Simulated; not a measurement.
Notes on TlGeSe$_{3}$

```
CELL_PARAMETERS angstrom
-2.68774 0.03724 6.56801
6.15665 -0.00101 0.14788
1.73346 6.18661 3.39257
ATOMIC_POSITIONS crystal
Se 0.08146 0.10205 0.87872
Se 0.91348 0.48126 0.12438
Ge 0.73046 0.81297 0.02220
Ge 0.74802 0.35507 0.95626
Se 0.51155 0.97351 0.11189
Se 0.63989 0.59590 0.86209
Se 0.68688 0.56088 0.36176
Se 0.05466 0.41337 0.67606
Tl 0.08283 0.03994 0.39953
Tl 0.43360 0.90575 0.67622
```

Method: PBE, no spin polarisation; PAW, plane waves to 420 eV, 3×4×3 (shifted by 0, 0.5, 0.5 steps) mesh, fermi-dirac occupations (width 0.1 eV), atoms fixed.

Contacts: Ge–Se at 1.98 Å: least valence density 1.10 e/Å³ and ELF 0.65 there. Se–Se at 2.21 Å: least valence density 0.85 e/Å³ and ELF 0.69 there. Tl–Se at 3.11 Å: least valence density 0.16 e/Å³ and ELF 0.15 there. Both are smooth PAW fields, read partly inside the augmentation spheres.
Formation energy: 0.69 eV an atom against the elements' usual phases (free molecules for gases, crystals otherwise, with no correction for O₂ or N₂), so at this geometry it isn't bound against them. Relaxing would lower it.
At the Fermi level: It is a metal on this mesh, though the bands barely overlap, with about 5.4 states/eV a cell as the mean within 0.25 eV of the Fermi level, mostly Se p (37 %) and Tl p (33 %).
Stress: The pressure is 26.3 GPa (compression positive), so with the atoms held at these fractions the cell would first expand; the forces are large, so a full relaxation may end otherwise. The principal stresses 19.0, 24.2, 35.6 GPa differ, so its shape would change too.

Origin: a cell with some sites substituted, so it need not be a known compound. Caveats: many states at the Fermi level without spin polarisation, so a magnetic state may lie lower; the k mesh is coarse if the cell is a metal; atoms or cell far from equilibrium.

Cost: the run behind this (10 atoms in its input) took 85 s (wall time) on 2 threads (processor not recorded). The program was a development build.
